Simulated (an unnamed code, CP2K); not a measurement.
This is a calculation of ZrAs for the unnamed code. The cell comes from a database or a generator and needn't be the stable form of this composition.

Contents of input.yaml:

```yaml
crystal:
  lattice:
    - [2.9485508, 0.0, 0.0]
    - [-1.4742754, 2.5535199, 0.0]
    - [0.0, 0.0, 5.81008227]
  atoms:
    - { symbol: Zr, position: [0.0, 0.0, 0.38862889] }
    - { symbol: As, position: [0.0, 0.0, 0.98608461] }
hamiltonian:
  xc: pbe
  pseudopotentials: { kind: paw, paw: { folder: soft_1 } }
kpoints:
  mp_grid: { grid: [10, 10, 5] }
scf:
  occupations: { method: fermi_dirac, width: 0.05 }
output:
  forces: true
  stress: true
  eigenvalues: true
```

Potentials or basis: unnamed-code PAW soft_1.

Run with:

```bash
$ dft run input.yaml --threads 1 --pin off --max-ram 3584MiB --backend cpu --events-out ev --progress --plain --runs-dir out
```

What does the same run look like in CP2K 2026.2? Potentials or basis there: POTENTIAL_UZH Zr GTH-PBE-q12, As GTH-PBE-q5; TZVP-MOLOPT-PBE-GTH basis.

As run (cutoffs and basis follow the program's own potentials, and thresholds, step limits or extra output files can differ):

zras_scf.inp

```
&GLOBAL
  PROJECT zras_scf
  RUN_TYPE ENERGY_FORCE
  PRINT_LEVEL LOW
&END GLOBAL
&FORCE_EVAL
  METHOD QS
  STRESS_TENSOR ANALYTICAL
  &DFT
    BASIS_SET_FILE_NAME BASIS_MOLOPT_UZH
    POTENTIAL_FILE_NAME POTENTIAL_UZH
    &MGRID
      CUTOFF 450
      REL_CUTOFF 60
      NGRIDS 4
    &END MGRID
    &QS
      METHOD GPW
      EPS_DEFAULT 1.0E-10
    &END QS
    &KPOINTS
      SCHEME MONKHORST-PACK 10 10 5
      GAMMA_CENTERED T
      SYMMETRY T
      SYMMETRY_BACKEND SPGLIB
    &END KPOINTS
    &SCF
      SCF_GUESS ATOMIC
      EPS_SCF 1.0E-6
      MAX_SCF 100
      ADDED_MOS 13
      CHOLESKY OFF
      EPS_EIGVAL 1.0E-7
      &DIAGONALIZATION ON
        ALGORITHM STANDARD
      &END DIAGONALIZATION
      &MIXING ON
        METHOD BROYDEN_MIXING
        ALPHA 0.4
        BETA 1.5
        NBUFFER 8
      &END MIXING
      &SMEAR ON
        METHOD FERMI_DIRAC
        ELECTRONIC_TEMPERATURE [K] 580.226
      &END SMEAR
    &END SCF
    &XC
      &XC_FUNCTIONAL PBE
      &END XC_FUNCTIONAL
    &END XC
    &PRINT
      &KPOINTS ON
      &END KPOINTS
      &MULLIKEN ON
      &END MULLIKEN
      &MO ON
        ENERGIES T
        OCCUPATION_NUMBERS T
        &EACH
          QS_SCF 0
        &END EACH
        ADD_LAST NUMERIC
      &END MO
      &LOWDIN ON
      &END LOWDIN
      &HIRSHFELD ON
        SHAPE_FUNCTION DENSITY
      &END HIRSHFELD
    &END PRINT
  &END DFT
  &SUBSYS
    &CELL
      ABC 2.9485508000 2.9485508025 5.8100822700
      ALPHA_BETA_GAMMA 90.0000000000 90.0000000000 119.9999999723
      PERIODIC XYZ
    &END CELL
    &COORD
      SCALED
      Zr  0.0000000000 0.0000000000 0.3886288900
      As  0.0000000000 0.0000000000 0.9860846100
    &END COORD
    &KIND Zr
      BASIS_SET TZVP-MOLOPT-PBE-GTH-q12
      POTENTIAL GTH-PBE-q12
    &END KIND
    &KIND As
      BASIS_SET TZVP-MOLOPT-PBE-GTH-q5
      POTENTIAL GTH-PBE-q5
    &END KIND
    &PRINT
      &ATOMIC_COORDINATES ON
      &END ATOMIC_COORDINATES
      &CELL ON
      &END CELL
      &SYMMETRY ON
      &END SYMMETRY
    &END PRINT
  &END SUBSYS
  &PRINT
    &FORCES ON
    &END FORCES
    &STRESS_TENSOR ON
    &END STRESS_TENSOR
  &END PRINT
&END FORCE_EVAL
```

Potentials or basis: POTENTIAL_UZH Zr GTH-PBE-q12, As GTH-PBE-q5; TZVP-MOLOPT-PBE-GTH basis.

The run is started by

```bash
$ OMP_NUM_THREADS=1 cp2k.psmp -i zras_scf.inp -o zras_scf.out
```

Both were run:

|  | unnamed code | CP2K |
| --- | --- | --- |
| Pressure | 16.0 GPa | 16.9 GPa |
| Largest force | 4.919 eV/Å | 5.106 eV/Å |

The unnamed code's pressure holds a Pulay term of +0.02 GPa for its cutoff of 420 eV, which the other run lacks.

The potentials hold 27 and 17 valence electrons a cell.

Where the unnamed code's input types no cutoff or centring, it takes its own default and a Γ-centred mesh.

The cell lies far from this level's equilibrium.

Pressure is positive in compression.

Wall time of the runs with 2 atoms in the input: PBE single point in the unnamed code, 3.4 s on one thread of Intel Xeon at 2.3 GHz. The hosts were shared, so the times are rough. The unnamed code was a development build.
